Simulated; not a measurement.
AlB₃As₄, ordered on the zincblende lattice (P-43m) with 8 atoms a cell, relaxed with r2SCAN. It is cubic, P-43m (No. 215); a = 5.038 Å in the conventional setting, 15.99 Å³ an atom. B has 4 As at 2.14 Å; As has 3 B at 2.14 Å and 1 Al at 2.32 Å; Al has 4 As at 2.32 Å.

```cif
data_structure
_symmetry_space_group_name_H-M 'P 1'
_symmetry_Int_Tables_number 1
_cell_length_a 5.0382
_cell_length_b 5.0382
_cell_length_c 5.0382
_cell_angle_alpha 90.000
_cell_angle_beta 90.000
_cell_angle_gamma 90.000
_cell_volume 127.89
loop_
_atom_site_label
_atom_site_type_symbol
_atom_site_fract_x
_atom_site_fract_y
_atom_site_fract_z
_atom_site_occupancy
B1 B 0.50000 0.00000 0.00000 1
As1 As 0.76592 0.23408 0.23408 1
B2 B 0.00000 0.50000 0.00000 1
As2 As 0.23408 0.76592 0.23408 1
B3 B 0.00000 0.00000 0.50000 1
As3 As 0.23408 0.23408 0.76592 1
Al1 Al 0.50000 0.50000 0.50000 1
As4 As 0.76592 0.76592 0.76592 1
```

4 runs of the program on this cell differ in the functional (and in the settings that go with it). Levels are in eV from each run's valence top; v1 is the last filled band, c1 the first empty one.

Run A, mean stress 0.0 GPa (compression positive):
```
point     v2     v1    c1    c2
    Γ   0.00   0.00  1.12  1.32
    X  -1.87  -1.87  1.59  1.85
    M  -1.38  -1.38  2.87  2.87
    R  -1.08  -1.08  1.69  1.69
```

Run B, mean stress -0.9 GPa (compression positive):
```
point     v2     v1    c1    c2
    Γ   0.00   0.00  2.23  2.37
    X  -1.97  -1.97  2.70  2.94
    M  -1.47  -1.47  4.10  4.10
    R  -1.15  -1.15  2.87  2.87
```

Run C, mean stress +1.9 GPa (compression positive):
```
point     v2     v1    c1    c2
    Γ   0.00   0.00  0.90  1.06
    X  -1.77  -1.77  1.35  1.62
    M  -1.29  -1.29  2.58  2.58
    R  -1.00  -1.00  1.44  1.44
```

Run D, mean stress -0.8 GPa (compression positive):
```
point     v2     v1    c1    c2
    Γ   0.00   0.00  1.57  1.71
    X  -1.93  -1.93  2.04  2.28
    M  -1.43  -1.43  3.42  3.42
    R  -1.13  -1.13  2.21  2.21
```

Task: Match the runs to PBE, r2SCAN, HSE06, PBE0.

Result: A is r2SCAN, B is PBE0, C is PBE, D is HSE06. In order of the gap: PBE 0.90, r2SCAN 1.12, HSE06 1.57, PBE0 2.23 eV. The stress vanishes for r2SCAN, which relaxed the cell.

These are computed values for a spin-unpolarised cell that may be hypothetical; none is a measurement.

The runs are scalar-relativistic, without spin-orbit coupling.

The program warns that its thresholds are loose for a hybrid's stress.

The meshes of the hybrids are coarse, so their gaps aren't converged to the digits shown.

Wall-clock times with 8 atoms in the input: PBE band structure, 7.8 s; r2SCAN single point, 7.9 s; r2SCAN relaxation, 16 s; PBE relaxation, 23 s; HSE06 single point, 68 s; PBE0 single point, 72 s. They ran on 4 threads of Arm Neoverse V1. Launch command: `dft run input.yaml --threads 4 --pin off --max-ram 6451MiB --backend cpu --events-out ev --progress --plain --runs-dir out`. This isn't a like-for-like benchmark. The hosts were shared with other jobs. The program was a development build.
